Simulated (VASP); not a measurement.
# ScAlN2 (P4/mmm) in VASP: notebook

Aim: see how the results for ScAlN2 move with the level of theory and the settings. Levels: PBE, r2SCAN. Tasks: single point, relaxation of cell and atoms.

All numbers are computed with VASP 6.6.1; they aren't measurements. Logs are shortened: lines on timing, memory, paths and dates and some standing lists are left out, and cuts for length are marked.

## (1) The structure

It takes space group P4/mmm (No. 123, tetragonal). The conventional cell has a = 3.060 Å, b = 3.060 Å, c = 4.346 Å, α = 90.00°, β = 90.00°, γ = 90.00°. Around Sc (site symmetry 4/mmm) lie 6 N at 2.16 to 2.17 Å. N (site symmetry 4/mmm) is surrounded by 4 Al at 2.16 Å and 2 Sc at 2.17 Å. N (site symmetry 4/mmm) has 4 Sc at 2.16 Å and 2 Al at 2.17 Å as nearest neighbours. Around Al (site symmetry 4/mmm) lie 6 N at 2.16 to 2.17 Å.

The cell was built by a generator and needn't be a form met in nature.

## (2) Single point, PBE

The input, INCAR:

```
  PREC = Accurate
  ENCUT = 520
  EDIFF = 1E-6
  ISMEAR = -1
  SIGMA = 0.02
  LREAL = F
  LASPH = T
  NELM = 100
  ALGO = Normal
  ISIF = 2
  LWAVE = F
  LCHARG = F
  GGA = PE
  NBANDS = 20
```

The input, KPOINTS:

```
regular mesh
0
Gamma
  8 8 6
```

The input, POSCAR:

```
ScAlN2
1.0
    3.0598169956      0.0000000000      0.0000000000
    0.0000000000      3.0598169956      0.0000000000
    0.0000000000      0.0000000000      4.3456917870
Sc N Al
1 2 1
Direct
    0.0000000000      0.0000000000      0.0000000000
    0.0000000000      0.0000000000      0.5000000000
    0.5000000000      0.5000000000      0.0000000000
    0.5000000000      0.5000000000      0.5000000000
```

Potentials or basis: VASP PAW PBE potentials, release 64 (Sc_sv, N, Al).

Run with:

```sh
> cat potpaw_PBE.64/Sc_sv/POTCAR potpaw_PBE.64/N/POTCAR potpaw_PBE.64/Al/POTCAR > POTCAR
> mpirun -np 1 vasp_std > vasp.out
```

OUTCAR:

```text
PREC = Accurate
   ENCUT = 520
   EDIFF = 1E-6
   ISMEAR = -1
   LREAL = F
   LASPH = T
   NELM = 100
   ISIF = 2
   GGA = PE

 ion  position               nearest neighbor table
   1  0.000  0.000  0.000-   3 2.16   3 2.16   3 2.16   3 2.16   2 2.17   2 2.17   4 3.07   4 3.07
                             4 3.07   4 3.07   4 3.07   4 3.07   4 3.07   4 3.07
   2  0.000  0.000  0.500-   4 2.16   4 2.16   4 2.16   4 2.16   1 2.17   1 2.17
   3  0.500  0.500  0.000-   1 2.16   1 2.16   1 2.16   1 2.16   4 2.17   4 2.17
   4  0.500  0.500  0.500-   2 2.16   2 2.16   2 2.16   2 2.16   3 2.17   3 2.17   1 3.07   1 3.07
                             1 3.07   1 3.07   1 3.07   1 3.07   1 3.07   1 3.07

  LATTYP: Found a simple tetragonal cell.
 ALAT       =     3.0598169956
 C/A-ratio  =     1.4202456530

  Lattice vectors:

 A1 = (   3.0598169956,   0.0000000000,   0.0000000000)
 A2 = (   0.0000000000,   3.0598169956,   0.0000000000)
 A3 = (   0.0000000000,   0.0000000000,   4.3456917870)

Analysis of symmetry for initial positions (statically):
=====================================================================
 Subroutine PRICEL returns:
 Original cell was already a primitive cell.

 Routine SETGRP: Setting up the symmetry group for a
 simple tetragonal supercell.

 Subroutine GETGRP returns: Found 16 space group operations
 (whereof 16 operations were pure point group operations)
 out of a pool of 16 trial point group operations.

The static configuration has the point symmetry D_4h.

Analysis of symmetry for dynamics (positions and initial velocities):
=====================================================================
 Subroutine PRICEL returns:
 Original cell was already a primitive cell.

 Routine SETGRP: Setting up the symmetry group for a
 simple tetragonal supercell.

 Subroutine GETGRP returns: Found 16 space group operations
 (whereof 16 operations were pure point group operations)
 out of a pool of 16 trial point group operations.

The dynamic configuration has the point symmetry D_4h.

 Subroutine INISYM returns: Found 16 space group operations
 (whereof 16 operations are pure point group operations),
 and found     1 'primitive' translations

----------------------------------------------------------------------------------------

                                     Primitive cell

  volume of cell :      40.6865

  direct lattice vectors                    reciprocal lattice vectors
     3.059816996  0.000000000  0.000000000     0.326816931  0.000000000  0.000000000
     0.000000000  3.059816996  0.000000000     0.000000000  0.326816931  0.000000000
     0.000000000  0.000000000  4.345691787     0.000000000  0.000000000  0.230112960

  length of vectors
     3.059816996  3.059816996  4.345691787     0.326816931  0.326816931  0.230112960

  position of ions in fractional coordinates (direct lattice)
     0.000000000  0.000000000  0.000000000
     0.000000000  0.000000000  0.500000000
     0.500000000  0.500000000  0.000000000
     0.500000000  0.500000000  0.500000000

  ion indices of the primitive-cell ions
   primitive index   ion index
                 1           1
                 2           2
                 3           3
                 4           4

----------------------------------------------------------------------------------------

 KPOINTS: regular mesh

Automatic generation of k-mesh.
 Grid dimensions read from file:
 generate k-points for:    8    8    6

 Generating k-lattice:

  Cartesian coordinates                     Fractional coordinates (reciprocal lattice)
     0.040852116  0.000000000  0.000000000     0.125000000  0.000000000  0.000000000
     0.000000000  0.040852116  0.000000000     0.000000000  0.125000000  0.000000000
     0.000000000  0.000000000  0.038352160     0.000000000  0.000000000  0.166666667

  Length of vectors
     0.040852116  0.040852116  0.038352160

  Shift w.r.t. Gamma in fractional coordinates (k-lattice)
     0.000000000  0.000000000  0.000000000

 Subroutine IBZKPT returns following result:
 ===========================================

 Found     60 irreducible k-points:

 Following reciprocal coordinates:
            Coordinates               Weight
  0.000000  0.000000  0.000000      1.000000
  0.125000  0.000000  0.000000      4.000000
  0.250000  0.000000  0.000000      4.000000
  0.375000  0.000000  0.000000      4.000000
  0.500000  0.000000  0.000000      2.000000
  0.125000  0.125000  0.000000      4.000000
[... 16 lines left out ...]
  0.375000  0.125000  0.166667     16.000000
  0.500000  0.125000  0.166667      8.000000
 [... further k-points ...]
   k-points           NKPTS =     60   k-points in BZ     NKDIM =     60   number of bands    NBANDS=     20
   number of dos      NEDOS =    301   number of ions     NIONS =      4
   total plane-waves  NPLWV =  18432
   dimension x,y,z NGX =    24 NGY =   24 NGZ =   32
   dimension x,y,z NGXF=    48 NGYF=   48 NGZF=   64
   ions per type =               1   2   1
   NGX,Y,Z   is equivalent  to a cutoff of  13.04, 13.04, 12.24 a.u.
   NGXF,Y,Z  is equivalent  to a cutoff of  26.08, 26.08, 24.48 a.u.
 SYSTEM =  unknown system
   PREC   = accura    normal or accurate (medium, high low for compatibility)
   ISTART =      0    job   : 0-new  1-cont  2-samecut
   ICHARG =      2    charge: 1-file 2-atom 10-const
   ISPIN  =      1    spin polarized calculation?
   LNONCOLLINEAR =      F non collinear calculations
   LSORBIT =      F    spin-orbit coupling
   LASPH  =      T    aspherical Exc in radial PAW
   ENCUT  =  520.0 eV  38.22 Ry    6.18 a.u.   5.69  5.69  8.08*2*pi/ulx,y,z
   NELM   =    100;   NELMIN=  2; NELMDL= -5     # of ELM steps
   EDIFF  = 0.1E-05   stopping-criterion for ELM
[... 8 lines left out ...]
   TEBEG  =    0.0;   TEEND  =   0.0 temperature during run
   PSTRESS=    0.0 pullay stress
   NELECT =      24.0000    total number of electrons
   NUPDOWN=      -1.0000    fix difference up-down
   EMIN   =  10.00;   EMAX   =-10.00  energy-range for DOS
   EFERMI =   0.00;   METHOD = LEGACY
   ISMEAR =    -1;   SIGMA  =   0.02  broadening in eV -4-tet -1-fermi 0-gaus
   EFERMI_NEDOS =   21; number of points for ismear=-14 and -15
   IALGO  =     38    algorithm
   IMIX   =      4    mixing-type and parameters
     AMIX     =   0.40;   BMIX     =  1.00
     AMIX_MAG =   1.60;   BMIX_MAG =  1.00
  volume/ion in A,a.u.               =      10.17        68.64
  Fermi-wavevector in a.u.,A,eV,Ry     =   1.372973  2.594543 25.647725  1.885055
  Thomas-Fermi vector in A             =   2.498532
   LORBIT       =      0    0 simple, 1 ext, 2 COOP (PROOUT), +10 PAW based schemes
   GGA     = PE    functional components
   LHFCALC =     F    Hartree Fock is set to
   AEXX    =    0.0000 exact exchange contribution
   IVDW    =     0    specifies the selected vdW correction
   LEPSILON=     F    determine dielectric tensor
   LRPA    =     F    only Hartree local field effects (RPA)
 non-spin polarized calculation
  energy-cutoff  :      520.00
  volume of cell :       40.69
 maximum number of plane-waves:      1136
 NGX is ok and might be reduce to    24
   NGX = 11   NGY = 11   NGZ = 17

 number of electron      24.0000006 magnetization

 Free energy of the ion-electron system (eV)
  ---------------------------------------------------
  ext. energy  EPLUGINS =         0.00000000
  ---------------------------------------------------
  free energy    TOTEN  =       -32.18077663 eV

  energy without entropy =      -32.18077663  energy(sigma->0) =      -32.18077663

 E-fermi :   7.7153     XC(G=0): -11.9273

 val. band max:        7.3437160361   @ k =   0.0000   0.0000   0.0000
 cond. band min:       8.0609509428   @ k =   0.0000   0.0000   0.0000
 fundamental gap:      0.7172349067
 Fermi energy:         7.7152921721

 k-point     1 :       0.0000    0.0000    0.0000
  band No.  band energies     occupation
      1     -40.4761      2.00000
      2     -19.2679      2.00000
      3     -18.9809      2.00000
      4     -18.9809      2.00000
      5      -8.2260      2.00000
      6      -5.8900      2.00000
[... 12 lines left out ...]
     19      15.2000      0.00000
     20      17.3144      0.00000

 k-point     2 :       0.1250    0.0000    0.0000
  band No.  band energies     occupation
      1     -40.4683      2.00000
      2     -19.2590      2.00000
      3     -19.0711      2.00000
      4     -18.9696      2.00000
      5      -8.0399      2.00000
      6      -5.7855      2.00000
[... 12 lines left out ...]
     19      15.6515      0.00000
     20      17.7552      0.00000

 k-point     3 :       0.2500    0.0000    0.0000
  band No.  band energies     occupation
      1     -40.4492      2.00000
      2     -19.2820      2.00000
      3     -19.2373      2.00000
      4     -18.9424      2.00000
      5      -7.5382      2.00000
      6      -5.5572      2.00000
[... 12 lines left out ...]
     19      16.2494      0.00000
     20      18.0458      0.00000

 k-point     4 :       0.3750    0.0000    0.0000
  band No.  band energies     occupation
      1     -40.4300      2.00000
      2     -19.4839      2.00000
      3     -19.2154      2.00000
      4     -18.9148      2.00000
      5      -6.8941      2.00000
      6      -5.4306      2.00000
[... 12 lines left out ...]
     19      15.8282      0.00000
     20      17.1397      0.00000

 k-point     5 :       0.5000    0.0000    0.0000
  band No.  band energies     occupation
      1     -40.4221      2.00000
      2     -19.5653      2.00000
      3     -19.2064      2.00000
      4     -18.9033      2.00000
      5      -6.5207      2.00000
      6      -5.4761      2.00000
[... 12 lines left out ...]
     19      16.4483      0.00000
     20      16.7211      0.00000
[... 353 lines left out ...]
      6      -5.7886      2.00000
[... 12 lines left out ...]
     19      15.8073      0.00000
     20      17.4397      0.00000

 k-point    22 :       0.2500    0.1250    0.1667
  band No.  band energies     occupation
      1     -40.4413      2.00000
      2     -19.2642      2.00000
      3     -19.2448      2.00000
      4     -19.0216      2.00000
      5      -7.2334      2.00000
      6      -5.5883      2.00000
[... 12 lines left out ...]
     19      15.8516      0.00000
     20      17.2026      0.00000

 k-point    23 :       0.3750    0.1250    0.1667
  band No.  band energies     occupation
      1     -40.4224      2.00000
      2     -19.4595      2.00000
      3     -19.2226      2.00000
      4     -18.9897      2.00000
      5      -6.6390      2.00000
      6      -5.4824      2.00000
[... 12 lines left out ...]
     19      15.4751      0.00000
     20      17.1020      0.00000

 k-point    24 :       0.5000    0.1250    0.1667
  band No.  band energies     occupation
      1     -40.4145      2.00000
      2     -19.5384      2.00000
      3     -19.2133      2.00000
      4     -18.9762      2.00000
      5      -6.2827      2.00000
      6      -5.5362      2.00000
[... 12 lines left out ...]
     19      15.7648      0.00000
     20      16.9266      0.00000

 [... further k-points ...]
[... 5 lines left out ...]
  --------------------------------------------------------------------------------------
  -------------------------------------------------------------------------------------
  Total        0.1785089      0.1785089      0.1896851      0.0000000     -0.0000000     -0.0000000
  in kB        7.0294373      7.0294373      7.4695419      0.0000000     -0.0000000     -0.0000000
  external PRESSURE =       7.1761388 kB  Pullay stress =       0.0000000 kB

 VOLUME and BASIS-vectors are now :
 -----------------------------------------------------------------------------
  energy-cutoff  :      520.00
  volume of cell :       40.69
      direct lattice vectors                 reciprocal lattice vectors
     3.059816996  0.000000000  0.000000000     0.326816931  0.000000000  0.000000000
     0.000000000  3.059816996  0.000000000     0.000000000  0.326816931  0.000000000
     0.000000000  0.000000000  4.345691787     0.000000000  0.000000000  0.230112960

 POSITION                                       TOTAL-FORCE (eV/Angst)
 -----------------------------------------------------------------------------------
      0.00000      0.00000      0.00000         0.000000      0.000000      0.000000
      0.00000      0.00000      2.17285         0.000000      0.000000      0.000000
      1.52991      1.52991      0.00000         0.000000      0.000000      0.000000
      1.52991      1.52991      2.17285         0.000000      0.000000      0.000000
 -----------------------------------------------------------------------------------
    total drift:                                0.000000     -0.000000     -0.000000

  FREE ENERGIE OF THE ION-ELECTRON SYSTEM (eV)
  ---------------------------------------------------
  free  energy   TOTEN  =       -32.1807766327 eV

  energy  without entropy=      -32.1807766326  energy(sigma->0) =      -32.18077663
```

Wall time 44 s (1 thread of Intel Xeon Platinum 8488C (Sapphire Rapids), shared host); peak memory 0.18 GiB.

What came out:

- Free energy: -32.1808 eV
- Pressure: 0.7 GPa
- Band gap on the k mesh: 0.72 eV, direct

## (3) Relaxation of cell and atoms, PBE

The input, INCAR:

```
SYSTEM = ScAlN2
  PREC = Accurate
  ENCUT = 600
  EDIFF = 1E-6
  ISMEAR = -1
  SIGMA = 0.02
  LREAL = .FALSE.
  LASPH = .TRUE.
  NELM = 100
  ALGO = Normal
  ISIF = 3
  LWAVE = .FALSE.
  LCHARG = .FALSE.
  GGA = PE
  IBRION = 2
  NSW = 80
  EDIFFG = -0.005
```

The input, KPOINTS:

```
regular mesh
0
G
  8 8 6
  0 0 0
```

The input, POSCAR:

```
ScAlN2
1.0
    3.0643228967      0.0000000000      0.0000000000
    0.0000000000      3.0643228967      0.0000000000
    0.0000000000      0.0000000000      4.3336070000
Sc N Al
1 2 1
Direct
    0.0000000000      0.0000000000      0.0000000000
    0.0000000000      0.0000000000      0.5000000000
    0.5000000000      0.5000000000      0.0000000000
    0.5000000000      0.5000000000      0.5000000000
```

Potentials or basis: VASP PAW PBE potentials, release 64 (Sc_sv, N, Al).

Run with:

```sh
> cat potpaw_PBE.64/Sc_sv/POTCAR potpaw_PBE.64/N/POTCAR potpaw_PBE.64/Al/POTCAR > POTCAR
> mpirun -np 1 vasp_std > vasp.out
```

Wall time 88 s (1 thread of Intel Xeon Platinum 8488C (Sapphire Rapids), shared host); peak memory 0.19 GiB.

The run converged. Its results:

```
Free energy                            : -32.1845 eV
Relaxed volume                         : 10.20 Å³/atom
Relaxed cell                           : a = 3.062 Å, b = 3.062 Å, c = 4.351 Å, α = 90.00°, β = 90.00°, γ = 90.00°
Space group after relaxing (to 0.05 Å) : P4/mmm (No. 123)
Energy gained by relaxing              : 0.2 meV/atom
Ionic steps                            : 4
Pressure after relaxing                : 0.0 GPa
Band gap on the k mesh                 : 0.72 eV, direct
```

Step by step:
```csv
step,energy change (eV),largest force (eV/Å),pressure (GPa),volume (Å³)
1,0.0000,0.0000,0.56,40.69
2,-0.0004,0.0000,-0.55,40.90
3,-0.0005,0.0000,-0.25,40.84
4,-0.0006,0.0000,0.00,40.80
```

Final structure:
```
Sc N Al
1.0
     3.06230    0.00000    0.00000
     0.00000    3.06230    0.00000
     0.00000    0.00000    4.35064
Sc N Al
1 2 1
Direct
  0.00000 0.00000 0.00000
  0.00000 0.00000 0.50000
  0.50000 0.50000 0.00000
  0.50000 0.50000 0.50000
```

Levels at points of the mesh, in eV from the valence-band top:
```
           k point  band 9  band 10  band 11  band 12  band 13  band 14  band 15  band 16
(0.00, 0.00, 0.00)   -2.09    -0.05     0.00     0.00     0.72     2.20     3.87     3.87
(0.50, 0.00, 0.00)   -4.39    -2.83    -1.66    -1.24     4.42     4.65     5.19     6.33
(0.50, 0.50, 0.00)   -2.95    -1.24    -1.24    -0.77     1.25     1.25     1.99     5.67
(0.00, 0.00, 0.50)   -2.18    -2.18    -0.47    -0.47     0.99     4.64     5.07     5.19
(0.50, 0.00, 0.50)   -2.87    -2.79    -1.59    -1.44     4.72     5.09     5.41     5.41
(0.50, 0.50, 0.50)   -4.11    -2.78    -2.24    -2.24     3.89     3.89     5.40     6.18
```

[end of part 1 of 2]
